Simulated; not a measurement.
Input

```yaml
crystal:
  lattice:
    - [3.0679107525, 0.0, 0.0]
    - [-1.5339553762, 2.6568886482, 0.0]
    - [0.0, 0.0, 9.7487876196]
  atoms:
    - { symbol: Cd, position: [1.0, 0.0, 1.0] }
    - { symbol: Cd, position: [1.0, 1.0, 0.5] }
    - { symbol: Cd, position: [0.3333333333, 0.6666666667, 0.25] }
    - { symbol: Cd, position: [0.6666666667, 0.3333333333, 0.75] }
hamiltonian:
  xc: lda
  pseudopotentials:
    kind: paw
    paw:
      Cd: "pseudopotentials/Cd.paw"
basis:
  ecutwfc: 420
  fft_grid_basis: typed
kpoints:
  mp_grid: { grid: [13, 13, 4], shift: [0, 0, 0] }
magnetization:
  spin_polarized: false
scf:
  occupations: { method: fermi_dirac, width: 0.1 }
  lower_state_search: "off"
output:
  stress: true
```

Output

```
Warning: the record states the generating functional pbe (its physics header spells it `PBE`), which answers neither for hamiltonian.xc's functional nor for the lda family's — results may be inconsistent (PPs are generated against a specific XC)
Engine: dft, x86_64-unknown-linux-gnu
Pseudopotentials: kind: paw
Pseudopotential: Cd, paw, valence charge 20, recommended cutoff 420 eV (normal) 
Functional definition: SPW92
  exchange = slater_x
  correlation = pw_c
Crystal: 4 atoms, lattice volume = 79.463 Å³
Basis set: ecut = 420 eV, 1569 PW (Γ)
Bands: 46, of which v1, the nominal top of the filled ones, is band 40 counted from 1 (39 counted from 0)
Symmetry: 24 space group operations
Space group: P63/mmc (ITA 194), of the structure as read, at distance tolerance 4.3e-5 Å
k-points: 63 of 676
Non-local potential: Cd, projectors of the file, l = 0: 3, l = 1: 2, l = 2: 2, l = 3: 1
PAW form: soft (Blöchl's): semilocal exchange-correlation on the pseudo side does not see the compensation charge
PAW frozen core: Cd, regenerated for the run's functional, and the local potential with it (the file was generated under x = pbe(κ = 0.804, μ = 0.2195149727645171), c = pbe(β = 0.06672455060314922))
PAW one-centre angular grid: Cd, 590 points (default); XC on 64 Gauss nodes
Initial density: superposition of atomic densities (neutral atoms: chi_scale 0, normalization atom), corrected by the library's trained network
Initial wavefunctions: pseudopotential atomic-orbital guess
Functional: x = slater, c = lda
SCF iter   1: F=—  HF=-32471.480197 eV  |F-HF|=—  |Δ(HF+E_count)|=         —  Δρ=1.01e-2  dr2=5.62e-2  ethr=1.77e-3  ⟨swp⟩=6.2  Hψ=9637  notcnv=0  defer=9
SCF iter   2: F=—  HF=-32471.463340 eV  |F-HF|=—  |Δ(HF+E_count)|=   1.69e-2  Δρ=3.35e-3  dr2=5.64e-3  ethr=7.02e-5  ⟨swp⟩=2.1  Hψ=4696  notcnv=0  defer=10
SCF iter   3: F=—  HF=-32471.461830 eV  |F-HF|=—  |Δ(HF+E_count)|=   1.51e-3  Δρ=1.06e-3  dr2=5.34e-4  ethr=7.05e-6  ⟨swp⟩=2.0  Hψ=4119  notcnv=0  defer=10
SCF iter   4: F=—  HF=-32471.461774 eV  |F-HF|=—  |Δ(HF+E_count)|=   5.61e-5  Δρ=1.33e-4  dr2=4.90e-5  ethr=6.67e-7  ⟨swp⟩=2.5  Hψ=4623  notcnv=0  defer=11
SCF iter   5: F=—  HF=-32471.461771 eV  |F-HF|=—  |Δ(HF+E_count)|=   3.27e-6  Δρ=4.40e-5  dr2=2.98e-6  ethr=6.12e-8  ⟨swp⟩=2.0  Hψ=3046  notcnv=0  defer=11
SCF iter   6: F=-32471.461770 eV  HF=-32471.461770 eV  |F-HF|=5.34e-8  |Δ(HF+E_count)|=   7.55e-7  Δρ=1.09e-5  dr2=7.55e-8  ethr=1.25e-10  ⟨swp⟩=2.8  Hψ=10513  notcnv=0
SCF 1 converged in 6 iterations: F = -32471.461770 eV  dr2 = 7.55e-8
SCF converged after 6 iterations
Free energy (F): -32471.461770 eV
Harris-Foulkes:  -32471.461770 eV  (|F-HF|=5.34e-8)
Internal energy: -32471.408285 eV  (E = F + TS)
E sigma→0 (E₀):  -32471.435028 eV
Entropy (-TS):   -0.053485 eV (-13.371 meV/atom)
Fermi energy:    16.034533 eV
--- Per-component energies (eV) ---
  E_band       = -1481.493816
  E_kinetic    = 2023.676585
  E_local      = -11149.064992  (includes V_loc(G=0)·N_el)
  E_nonlocal   = 157.466084
  E_hartree    = 5266.871120
  E_xc         = -705.965030
  E_vxc        = -890.633208  (∫ρ·V_xc dr)
  E_paw        = -15783.905302  (= ΣΔE_a)
  E_vpaw       = -2156.694493  (= ΣTr[D̂ρ^β])
  E_aug_tail   = 0.000044  (compensation charges beyond the density's cutoff)
  E_ewald      = -12283.553069
  E_core_change = 3.066275  (= ΣΔE_core)
  E_smearing   = -0.053485  (= −TS)
  E_closure    = -0.000000  (closes the sum)
  Σ components = -32471.461770   (vs F -32471.461770, Δ=0.00e0)
--- Stress (GPa, compression-positive) ---
        0.070919      -0.000000       0.000000
       -0.000000       0.070919      -0.000000
        0.000000      -0.000000       0.258473
  P = ⅓ Tr σ = 0.1334 GPa (1.334 kbar)
```

The run behind this (4 atoms in its input) needed 2.1 s of wall time on 2 threads of Intel Xeon 6975P-C (Granite Rapids). The host was shared, so the time is rough. The program was a development build.
